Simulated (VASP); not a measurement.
# LiF: MP2 pressure from two volumes

LiF, Fm-3m (no. 225), 2 atoms in the cell. HF, MP2 total energies; PAW potentials F_GW, Li_sv_GW (PBE set).

k mesh of the Hartree-Fock energy: 6 × 6 × 6; Volumes (share of the given one): 0.97, 1.03; Algorithm: Laplace-transformed MP2.

## Input

INCAR.step1:
```
  ALGO = Normal
  EDIFF = 1E-7
  ENCUT = 600
  GGA = PE
  ISMEAR = 0
  LASPH = True
  LCHARG = False
  LREAL = False
  LWAVE = True
  PREC = Accurate
  SIGMA = 0.01
```

INCAR.step2:
```
  AEXX = 1.0
  AGGAC = 0.0
  ALDAC = 0.0
  ALGO = All
  EDIFF = 1E-6
  ENCUT = 600
  GGA = PE
  HFRCUT = -1
  ISMEAR = 0
  KPAR = 4
  LASPH = True
  LCHARG = False
  LHFCALC = True
  LREAL = False
  LWAVE = False
  PREC = Accurate
  PRECFOCK = Fast
  SIGMA = 0.01
```

INCAR.step3:
```
  ALGO = Normal
  EDIFF = 1E-6
  ENCUT = 600
  GGA = PE
  ISMEAR = 0
  LASPH = True
  LCHARG = False
  LREAL = False
  LWAVE = True
  PREC = Accurate
  SIGMA = 0.01
```

INCAR.step4:
```
  AEXX = 1.0
  AGGAC = 0.0
  ALDAC = 0.0
  ALGO = All
  EDIFF = 1E-7
  ENCUT = 600
  GGA = PE
  HFRCUT = -1
  ISMEAR = 0
  LASPH = True
  LCHARG = False
  LHFCALC = True
  LORBITALREAL = True
  LREAL = False
  LWAVE = True
  PREC = Accurate
  PRECFOCK = Fast
  SIGMA = 0.01
```

INCAR.step5, as INCAR.step4 but for:
```
- ALGO = All
- EDIFF = 1E-7
+ ALGO = Exact
+ EDIFF = 1E-8
+ NBANDS = 544
+ NELM = 1
```

INCAR.step6, as INCAR.step5 but for:
```
- ALGO = Exact
- HFRCUT = -1
- LWAVE = True
- NELM = 1
+ ALGO = ACFDTRK
+ KPAR = 2
+ LMP2LT = True
+ LWAVE = False
+ NOMEGA = 6
```

INCAR.step11, as INCAR.step6 but for:
```
- ALGO = ACFDTRK
- KPAR = 2
- LMP2LT = True
- LWAVE = False
- NBANDS = 544
- NOMEGA = 6
+ ALGO = Exact
+ HFRCUT = -1
+ LWAVE = True
+ NBANDS = 588
+ NELM = 1
```

INCAR.step12, as INCAR.step11 but for:
```
- ALGO = Exact
- HFRCUT = -1
- LWAVE = True
- NELM = 1
+ ALGO = ACFDTRK
+ KPAR = 2
+ LMP2LT = True
+ LWAVE = False
+ NOMEGA = 6
```

KPOINTS.step1:
```
Automatic mesh
0
Gamma
  6 6 6
  0 0 0
```

KPOINTS.step3:
```
Automatic mesh
0
Gamma
  2 2 2
  0 0 0
```

POSCAR.step1:
```
LiF
1.0
    0.0000000000      1.9936551747      1.9936551747
    1.9936551747      0.0000000000      1.9936551747
    1.9936551747      1.9936551747      0.0000000000
F Li
1 1
Direct
    0.5000000000      0.5000000000      0.5000000000
    0.0000000000      0.0000000000      0.0000000000
```

POSCAR.step7:
```
LiF
1.0
    0.0000000000      2.0339418910      2.0339418910
    2.0339418910      0.0000000000      2.0339418910
    2.0339418910      2.0339418910      0.0000000000
F Li
1 1
Direct
    0.5000000000      0.5000000000      0.5000000000
    0.0000000000      0.0000000000      0.0000000000
```

Commands (each step's output is kept before the next begins):
```
cat potpaw_PBE.64/F_GW/POTCAR potpaw_PBE.64/Li_sv_GW/POTCAR > POTCAR
cp INCAR.step1 INCAR
cp KPOINTS.step1 KPOINTS
cp POSCAR.step1 POSCAR
mpirun -np 4 vasp_std > vasp.out
cp INCAR.step2 INCAR
mpirun -np 4 vasp_std > vasp.out
rm WAVECAR CHG
cp INCAR.step3 INCAR
cp KPOINTS.step3 KPOINTS
mpirun -np 4 vasp_std > vasp.out
cp INCAR.step4 INCAR
mpirun -np 4 vasp_std > vasp.out
cp INCAR.step5 INCAR
mpirun -np 4 vasp_std > vasp.out
cp INCAR.step6 INCAR
mpirun -np 4 vasp_std > vasp.out
rm WAVECAR CHG
cp INCAR.step1 INCAR
cp KPOINTS.step1 KPOINTS
cp POSCAR.step7 POSCAR
mpirun -np 4 vasp_std > vasp.out
cp INCAR.step2 INCAR
mpirun -np 4 vasp_std > vasp.out
rm WAVECAR CHG
cp INCAR.step3 INCAR
cp KPOINTS.step3 KPOINTS
mpirun -np 4 vasp_std > vasp.out
cp INCAR.step4 INCAR
mpirun -np 4 vasp_std > vasp.out
cp INCAR.step11 INCAR
mpirun -np 4 vasp_std > vasp.out
cp INCAR.step12 INCAR
mpirun -np 4 vasp_std > vasp.out
```

## Result

- MP2 pressure (GPa): 1.1
- Pressure in Hartree-Fock (GPa): -1.5
- Volumes (Å³/atom): 7.924, 8.414
- Energy, smaller less larger volume (meV/atom): 3.3
- Pressure from correlation alone (GPa): 2.6

The pressure is the energy difference between the two volumes (0.97 and 1.03 of the given one) over their difference.

VASP 6.6.1 took 1335 s on 4 cores (Intel Xeon Platinum 8259CL @ 2.50GHz (Skylake/Cascade Lake)), a shared host.
